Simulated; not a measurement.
Computed with an electronic-structure code, DFT PBE, scalar-relativistic, plane waves, PAW. All cells share a 420 eV cutoff and Γ-centred k meshes spaced at most about 0.3 Å⁻¹ (about 0.25 or finer for metals, 2π included). No spin polarisation.

Temperature and zero-point effects are left out.

Question: Which of these relaxed structures of SrMgTa3Sb is the lowest in energy?
A.

```
Sr Mg Ta Sb
1.0
     5.68382    0.00000    0.00000
    -2.84191    4.92233    0.00000
     0.00000    0.00000    5.00561
Sr Mg Ta Sb
1 1 3 1
Direct
  0.00000 0.00000 0.00000
  0.66667 0.33333 0.00000
  0.50192 0.00385 0.50000
  0.99615 0.49808 0.50000
  0.50192 0.49808 0.50000
  0.33333 0.66667 0.00000
```

B.

```
Sr Mg Ta Sb
1.0
     4.14924    0.00000    0.00000
     0.00000    4.14924    0.00000
     0.00000    0.00000    9.47588
Sr Mg Ta Sb
1 1 3 1
Direct
  0.50000 0.50000 0.49645
  0.50000 0.50000 0.90116
  0.50000 0.00000 0.14073
  0.00000 0.50000 0.14073
  0.00000 0.00000 0.32710
  0.00000 0.00000 0.89367
```

Answer: A. The other, B, lies 55 meV/atom higher. Forms: A P-6m2; B P4mm. Counting Mg, Sr or Ta atoms around Sb (for each partner element, those within 1.25 times its shortest distance or 1.15 times the sum of covalent radii, where it is the nearest in units of that sum or under 1.3; a plus sign parts groups by distance over the sum of covalent radii): A has Sb 9+3; B has Sb 8. Both come from invented guesses. The lowest form computed isn't among them: it has space group P2/m (No. 10), 24.3 Å³/atom and lies 47 meV/atom below the best shown. Even the lowest of the cells shown lies +0.29 eV/atom against the elements.

Spin–orbit coupling, which can matter for Sb and Ta, is left out. Cells relaxed within their symmetry can be saddle points. Some candidate types were left out of the draw beforehand, so a known form may be missing.
